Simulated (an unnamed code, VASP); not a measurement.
MgB2 in VASP and in the unnamed code

INCAR

```
PREC = Accurate
ENCUT = 520
EDIFF = 1E-6
ISMEAR = 0
SIGMA = 0.1
LREAL = False
LASPH = True
NELM = 60
ALGO = Normal
ISIF = 2
LWAVE = False
LCHARG = False
GGA = PE
NBANDS = 17
```

File KPOINTS:

```
regular mesh
0
Gamma
  6 6 4
```

POSCAR

```
MgB2
1.0
    3.8632103300      0.0000000000      0.0000000000
   -1.9316051700      3.3456382900      0.0000000000
    0.0000000000      0.0000000000      4.8477790600
Mg B
2 4
Direct
    0.3333333300      0.6666666700      0.2500000000
    0.6666666700      0.3333333300      0.7500000000
    0.0000000000      0.0000000000      0.0000000000
    0.0000000000      0.0000000000      0.5000000000
    0.3333333300      0.6666666700      0.7500000000
    0.6666666700      0.3333333300      0.2500000000
```

Input for the unnamed code:

```yaml
crystal:
  lattice:
    - [3.86321033, 0.0, 0.0]
    - [-1.93160517, 3.34563829, 0.0]
    - [0.0, 0.0, 4.84777906]
  atoms:
    - { symbol: Mg, position: [0.33333333, 0.66666667, 0.25] }
    - { symbol: Mg, position: [0.66666667, 0.33333333, 0.75] }
    - { symbol: B, position: [0.0, 0.0, 0.0] }
    - { symbol: B, position: [0.0, 0.0, 0.5] }
    - { symbol: B, position: [0.33333333, 0.66666667, 0.75] }
    - { symbol: B, position: [0.66666667, 0.33333333, 0.25] }
basis:
  ecutwfc: 420
kpoints:
  mp_grid: { grid: [6, 6, 4] }
hamiltonian:
  xc: pbe
scf:
  occupations: { method: gaussian, width: 0.1 }
  lower_state_search: "off"
output:
  forces: true
  stress: true
  eigenvalues: true
```

Change from the starting cell: species swapped into the Dy2Tl type (P6_3/mmc, No. 194).

Alike in both runs: task single point; functional PBE; k mesh 6 × 6 × 4; occupations gaussian, width 0.1 eV; no spin polarisation.

|  | VASP | unnamed code |
| --- | --- | --- |
| version | VASP 6.6.1 | unnamed code |
| potentials or method | VASP PAW PBE potentials, release 64 (Mg, B) | scalar-relativistic, plane waves, PAW |
| plane-wave cutoff (eV) | 520 | 420 |
| valence electrons in the cell | 16 | 32 |

|  | VASP | unnamed code | unnamed code less VASP |
| --- | --- | --- | --- |
| gap on the k mesh at the Fermi level (eV) | none | none | - |
| pressure (GPa) | -1.3 | -1.1 | +0.13 |
| largest component of the traceless stress (GPa) | 2.41 | 2.35 | -0.057 |

A gap of «none» marks a metal or a gap that the smearing closes. The two sets of potentials don't hold the same shells in valence.

Time and hardware:

- unnamed code: 1.2 s of wall time on 1 thread of an Intel Xeon Platinum 8559C (Emerald Rapids), started by `dft run input.yaml --threads 1 --pin off --max-ram 2048MiB --backend cpu --events-out ev --progress --plain --runs-dir out`.

Each run was timed once on a shared host, so it is rough. A run may also have computed things that aren't shown. The unnamed code was a development build.
